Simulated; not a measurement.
Stability checks on a candidate for Li2H5Ir

The structure comes from a generated guess, relaxed at this level; another structure or a mixture of phases may lie lower.

Theory: DFT PBE, scalar-relativistic, plane waves, PAW. Plane waves to 420 eV, an 8×8×12 mesh through Γ for the 8-atom cell and 0.10 eV Gaussian smearing; no spin polarisation.

```
Li H Ir
1.0
     4.81246    0.00000    0.00000
     0.00000    4.81246    0.00000
     0.00000    0.00000    3.26443
Li H Ir
2 5 1
Direct
  0.00000 0.50000 0.50000
  0.50000 0.00000 0.50000
  0.00000 0.00000 0.50000
  0.24663 0.24663 0.00000
  0.75336 0.24663 0.00000
  0.75336 0.75336 0.00000
  0.24663 0.75336 0.00000
  0.00000 0.00000 0.00000
```

The zero of energy is the elements' standard structures at the same level (H₂ as a molecule); no fitted shifts are applied.

Problem. These tests were run: energy against the elements; phonons on a 2×2×2 q mesh. What do they show?

Solution.

| test | result |
| --- | --- |
| energy against the elements | −0.30 eV/atom |
| phonons on a 2×2×2 q mesh | imaginary modes down to 936i cm⁻¹ |

It fails one test: phonons on a 2×2×2 q mesh. So it isn't even a local minimum.

These runs have no spin–orbit coupling, which can matter for Ir. With hydrogen, zero-point motion can shift formation energies by some tens of meV/atom. The run for the phonons used an 8×8×12 k mesh and Fermi–Dirac smearing of 0.15 eV.

Wall-clock times, where recorded: PBE single point (2 runs, 8 atoms), 0.92 to 2.9 s each; PBE cell relaxation (8 atoms), 6.9 s; PBE phonon run, 7.9 min. They ran on 4 threads of Arm Neoverse V1. The times give a sense of scale, and aren't a controlled comparison. The hosts were shared with other jobs. The program was a development build.
